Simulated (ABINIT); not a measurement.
# TiP (F-43m) in ABINIT: single point with LDA

Aim: the single point of TiP with LDA.

All numbers are computed with ABINIT 10.8.3 (patched build); they aren't measurements. Logs are shortened: lines on timing, memory, paths and dates and some standing lists are left out, and cuts for length are marked. The log counts tension as positive stress, the text compression.

## (1) The structure

It takes space group F-43m (No. 216, cubic). The conventional cell has a = 5.551 Å, b = 5.551 Å, c = 5.551 Å, α = 90.00°, β = 90.00°, γ = 90.00°. Around Ti (site symmetry -43m) lie 4 P at 2.40 Å. Around P (site symmetry -43m) lie 4 Ti at 2.40 Å.

The cell was built by a generator and needn't be a form met in nature.

## (2) Single point, LDA

run.abi reads:

```
pp_dirpath "./"
pseudos "Ti.hgh, P.hgh"

acell 3*1.0
rprim
     0.0000000000     5.2445569137     5.2445569137
     5.2445569137     0.0000000000     5.2445569137
     5.2445569137     5.2445569137     0.0000000000
ntypat 2
znucl 22 15
natom 2
typat 1 2
xcart
     2.7753000000     2.7753000000     2.7753000000
     1.3876500000     1.3876500000     1.3876500000 Angstrom

ecut 32.0

kptopt 1
ngkpt 6 6 6
nshiftk 1
shiftk 0.0 0.0 0.0

ixc 7

nband 9
occopt 3
tsmear 0.05 eV

nstep 100
tolvrs 1.0e-10

iomode 3
prtwf 0
prtden 0
prteig 0
prtebands 0
enunit 2
```

Potentials or basis: HGH LDA.

Started as:

```bash
abinit run.abi > log 2>&1
```

run.abo:

```text
.Version 10.8.3 of ABINIT
 Symmetries : space group F-4 3 m (#216); Bravais cF (face-center cubic)
================================================================================
 Values of the parameters that define the memory need of the present run
     intxc =       0    ionmov =       0      iscf =       7    lmnmax =       6
     lnmax =       6     mgfft =      40  mpssoang =       3    mqgrid =    3001
     natom =       2  nloc_mem =       1    nspden =       1   nspinor =       1
    nsppol =       1      nsym =      24    n1xccc =       0    ntypat =       2
    occopt =       3   xclevel =       1
       mpw =        2523          nfft =       64000          nkpt =          16
================================================================================
================================================================================

--------------------------------------------------------------------------------
------------- Echo of variables that govern the present computation ------------
--------------------------------------------------------------------------------
 -outvars: echo values of preprocessed input variables --------
            acell      1.0000000000E+00  1.0000000000E+00  1.0000000000E+00 Bohr
              amu      4.78800000E+01  3.09737620E+01
             ecut      3.20000000E+01 Hartree
           enunit           2
              ixc           7
         kptrlatt        6    0    0      0    6    0      0    0    6
          kptrlen      4.45015411E+01
            natom           2
            nband           9
            ngfft          40      40      40
             nkpt          16
            nstep         100
             nsym          24
           ntypat           2
           occopt           3
           prtden           0
        prtebands           0
           prteig           0
            prtwf           0
            rprim      0.0000000000E+00  5.2445569137E+00  5.2445569137E+00
                       5.2445569137E+00  0.0000000000E+00  5.2445569137E+00
                       5.2445569137E+00  5.2445569137E+00  0.0000000000E+00
          spgroup         216
           tolvrs      1.00000000E-10
           tsmear      1.83746611E-03 Hartree
            typat      1  2
           xangst      2.7753000000E+00  2.7753000000E+00  2.7753000000E+00
                       1.3876500009E+00  1.3876500009E+00  1.3876500009E+00
            xcart      5.2445569172E+00  5.2445569172E+00  5.2445569172E+00
                       2.6222784604E+00  2.6222784604E+00  2.6222784604E+00
             xred      5.0000000034E-01  5.0000000034E-01  5.0000000034E-01
                       2.5000000034E-01  2.5000000034E-01  2.5000000034E-01
            znucl       22.00000   15.00000

================================================================================

 chkinp: Checking input parameters for consistency.

================================================================================
== DATASET  1 ==================================================================

--- !DatasetInfo
iteration_state: {dtset: 1, }
dimensions: {natom: 2, nkpt: 16, mband: 9, nsppol: 1, nspinor: 1, nspden: 1, mpw: 2523, }
cutoff_energies: {ecut:  32.0, pawecutdg:  -1.0, }
electrons: {nelect:   9.00000000E+00, charge:   0.00000000E+00, occopt:   3.00000000E+00, tsmear:   1.83746611E-03, }
meta: {optdriver: 0, ionmov: 0, optcell: 0, iscf: 7, paral_kgb: 0, }
...

 Exchange-correlation functional for the present dataset will be:
  LDA: Perdew-Wang 92 LSD fit to Ceperley-Alder data - ixc=7
  J.P.Perdew and Y.Wang, PRB 45, 13244 (1992)

 Real(R)+Recip(G) space primitive vectors, cartesian coordinates (Bohr,Bohr^-1):
 R(1)=  0.0000000  5.2445569  5.2445569  G(1)= -0.0953369  0.0953369  0.0953369
 R(2)=  5.2445569  0.0000000  5.2445569  G(2)=  0.0953369 -0.0953369  0.0953369
 R(3)=  5.2445569  5.2445569  0.0000000  G(3)=  0.0953369  0.0953369 -0.0953369
 Unit cell volume ucvol=  2.8850703E+02 bohr^3
 Angles (23,13,12)=  6.00000000E+01  6.00000000E+01  6.00000000E+01 degrees

 getcut: wavevector=  0.0000  0.0000  0.0000  ngfft=  40  40  40
         ecut(hartree)=     32.000   => boxcut(ratio)=   2.11785

--- Pseudopotential description ------------------------------------------------
- pspini: atom type   1  psp file is ./Ti.hgh
    3    1    2    0      2001   0.00000      pspcod,pspxc,lmax,lloc,mmax,r2well

 pspatm : COMMENT -
  the projectors are not normalized,
  so that the KB energies are not consistent with
  definition in PRB44, 8503 (1991).
  However, this does not influence the results obtained hereafter.

- pspini: atom type   2  psp file is ./P.hgh
    3    1    1    0      2001   0.00000      pspcod,pspxc,lmax,lloc,mmax,r2well

 pspatm : COMMENT -
  the projectors are not normalized,
  so that the KB energies are not consistent with
  definition in PRB44, 8503 (1991).
  However, this does not influence the results obtained hereafter.

   9.45465785E+01                                ecore*ucvol(ha*bohr**3)
--------------------------------------------------------------------------------

================================================================================

--- !BeginCycle
iteration_state: {dtset: 1, }
solver: {iscf: 7, nstep: 100, nline: 4, wfoptalg: 0, }
tolerances: {tolvrs: 1.00E-10, }
...

     iter   Etot(hartree)      deltaE(h)  residm     vres2
 ETOT  1  -10.078052122590    -1.008E+01 8.285E-02 5.611E+02
 ETOT  2  -10.156413788359    -7.836E-02 2.514E-02 2.837E+02
 ETOT  3  -10.208873494017    -5.246E-02 6.661E-03 3.360E+01
 ETOT  4  -10.215616503997    -6.743E-03 5.802E-04 2.843E-01
 ETOT  5  -10.215654368803    -3.786E-05 2.990E-04 1.043E-01
 ETOT  6  -10.215677144716    -2.278E-05 2.060E-05 1.782E-04
 ETOT  7  -10.215677181824    -3.711E-08 1.141E-05 1.677E-05
 ETOT  8  -10.215677185703    -3.880E-09 2.734E-06 1.364E-07
 ETOT  9  -10.215677185727    -2.439E-11 2.076E-06 5.581E-09
 ETOT 10  -10.215677185729    -1.291E-12 4.123E-06 8.274E-11

 At SCF step   10       vres2   =  8.27E-11 < tolvrs=  1.00E-10 =>converged.

 Cartesian components of stress tensor (hartree/bohr^3)
  sigma(1 1)=  2.52093420E-04  sigma(3 2)=  0.00000000E+00
  sigma(2 2)=  2.52093420E-04  sigma(3 1)=  0.00000000E+00
  sigma(3 3)=  2.52093420E-04  sigma(2 1)=  0.00000000E+00

--- !ResultsGS
iteration_state: {dtset: 1, }
comment   : Summary of ground state results
lattice_vectors:
- [  0.0000000,   5.2445569,   5.2445569, ]
- [  5.2445569,   0.0000000,   5.2445569, ]
- [  5.2445569,   5.2445569,   0.0000000, ]
lattice_lengths: [   7.41692,    7.41692,    7.41692, ]
lattice_angles: [ 60.000,  60.000,  60.000, ] # degrees, (23, 13, 12)
lattice_volume:   2.8850703E+02
convergence: {deltae: -1.291E-12, res2:  8.274E-11, residm:  4.123E-06, diffor: null, }
etotal    :  -1.02156772E+01
entropy   :   0.00000000E+00
fermie    :   1.74433023E-01
cartesian_stress_tensor: # hartree/bohr^3
- [  2.52093420E-04,   0.00000000E+00,   0.00000000E+00, ]
- [  0.00000000E+00,   2.52093420E-04,   0.00000000E+00, ]
- [  0.00000000E+00,   0.00000000E+00,   2.52093420E-04, ]
pressure_GPa:  -7.4168E+00
xred      :
- [  5.0000E-01,   5.0000E-01,   5.0000E-01, Ti]
- [  2.5000E-01,   2.5000E-01,   2.5000E-01,  P]
cartesian_forces: # hartree/bohr
- [ -0.00000000E+00,  -0.00000000E+00,  -0.00000000E+00, ]
- [ -0.00000000E+00,  -0.00000000E+00,  -0.00000000E+00, ]
force_length_stats: {min:   0.00000000E+00, max:   0.00000000E+00, mean:   0.00000000E+00, }
...

 Integrated electronic density in atomic spheres:
 ------------------------------------------------
 Atom  Sphere_radius  Integrated_density
    1        2.00000          1.77995755
    2        2.00000          2.85327505
================================================================================

 ----iterations are completed or convergence reached----

 Mean square residual over all n,k,spin=   29.221E-09; max=  41.231E-07
 reduced coordinates (array xred) for    2 atoms
       0.500000000337      0.500000000337      0.500000000337
       0.250000000337      0.250000000337      0.250000000337
 rms dE/dt=  0.0000E+00; max dE/dt=  0.0000E+00; dE/dt below (all hartree)
    1       0.000000000000      0.000000000000      0.000000000000
    2       0.000000000000      0.000000000000      0.000000000000

 cartesian coordinates (angstrom) at end:
    1      2.77530000000000     2.77530000000000     2.77530000000000
    2      1.38765000093449     1.38765000093449     1.38765000093449

 cartesian forces (hartree/bohr) at end:
    1     -0.00000000000000    -0.00000000000000    -0.00000000000000
    2     -0.00000000000000    -0.00000000000000    -0.00000000000000
 frms,max,avg= 0.0000000E+00 0.0000000E+00   0.000E+00  0.000E+00  0.000E+00 h/b

 cartesian forces (eV/Angstrom) at end:
    1     -0.00000000000000    -0.00000000000000    -0.00000000000000
    2     -0.00000000000000    -0.00000000000000    -0.00000000000000
 frms,max,avg= 0.0000000E+00 0.0000000E+00   0.000E+00  0.000E+00  0.000E+00 e/A
 length scales=  1.000000000000  1.000000000000  1.000000000000 bohr
              =  0.529177210544  0.529177210544  0.529177210544 angstroms
 Fermi (or HOMO) energy (hartree) =   0.17443   Average Vxc (hartree)=  -0.33455
 Eigenvalues (hartree) for nkpt=  16  k points:
 kpt#   1, nband=  9, wtk=  0.00463, kpt=  0.0000  0.0000  0.0000 (reduced coord)
  -0.23595    0.07150    0.07150    0.07150    0.20105    0.20105    0.30220    0.35109
   0.35109
      occupation numbers for kpt#   1
   2.00000    2.00000    2.00000    2.00000    0.00000    0.00000    0.00000    0.00000
   0.00000
 prteigrs : prtvol=0 or 1, do not print more k-points.

 Fermi (or HOMO) energy (eV) =   4.74656   Average Vxc (eV)=  -9.10345
 Eigenvalues (   eV  ) for nkpt=  16  k points:
 kpt#   1, nband=  9, wtk=  0.00463, kpt=  0.0000  0.0000  0.0000 (reduced coord)
  -6.42053    1.94557    1.94557    1.94557    5.47082    5.47082    8.22334    9.55371
   9.55371
 prteigrs : prtvol=0 or 1, do not print more k-points.

--- !EnergyTerms
iteration_state     : {dtset: 1, }
comment             : Components of total free energy in Hartree
kinetic             :  8.44835478964270E+00
hartree             :  1.08224770794009E+00
xc                  : -2.86877454757264E+00
Ewald energy        : -1.04897700349550E+01
psp_core            :  3.27709787990758E-01
local_psp           : -4.90499997334501E+00
non_local_psp       : -1.81001626498814E+00
internal            : -1.02152485352873E+01
'-kT*entropy'       : -4.28650441484145E-04
total_energy        : -1.02156771857288E+01
total_energy_eV     : -2.77982737665122E+02
band_energy         :  1.53554716670437E-01
...

 Cartesian components of stress tensor (hartree/bohr^3)
  sigma(1 1)=  2.52093420E-04  sigma(3 2)=  0.00000000E+00
  sigma(2 2)=  2.52093420E-04  sigma(3 1)=  0.00000000E+00
  sigma(3 3)=  2.52093420E-04  sigma(2 1)=  0.00000000E+00

-Cartesian components of stress tensor (GPa)         [Pressure= -7.4168E+00 GPa]
- sigma(1 1)=  7.41684449E+00  sigma(3 2)=  0.00000000E+00
- sigma(2 2)=  7.41684449E+00  sigma(3 1)=  0.00000000E+00
- sigma(3 3)=  7.41684449E+00  sigma(2 1)=  0.00000000E+00

== END DATASET(S) ==============================================================
================================================================================

 -outvars: echo values of variables after computation  --------
            acell      1.0000000000E+00  1.0000000000E+00  1.0000000000E+00 Bohr
           etotal     -1.0215677186E+01
            fcart     -0.0000000000E+00 -0.0000000000E+00 -0.0000000000E+00
                      -0.0000000000E+00 -0.0000000000E+00 -0.0000000000E+00
            rprim      0.0000000000E+00  5.2445569137E+00  5.2445569137E+00
                       5.2445569137E+00  0.0000000000E+00  5.2445569137E+00
                       5.2445569137E+00  5.2445569137E+00  0.0000000000E+00
           strten      2.5209342042E-04  2.5209342042E-04  2.5209342042E-04
                       0.0000000000E+00  0.0000000000E+00  0.0000000000E+00
           xangst      2.7753000000E+00  2.7753000000E+00  2.7753000000E+00
                       1.3876500009E+00  1.3876500009E+00  1.3876500009E+00
             xred      5.0000000034E-01  5.0000000034E-01  5.0000000034E-01
                       2.5000000034E-01  2.5000000034E-01  2.5000000034E-01
 Calculation completed.
```

Run time: 5.1 s. Hardware: 1 thread of AMD EPYC 9R45 (Zen 5), shared host; peak memory 0.07 GiB.

Results:

```
Free energy                                           : -277.9827 eV
Band gap on the k mesh                                : none (metal or under the smearing width)
Valence electrons inside the program's atomic spheres : Ti 1.78; P 2.85
```

Caveat: the cutoff is too short for stress, so the log's stress isn't used; HGH potentials are hard and often keep d shells in the core, so these values are rough.
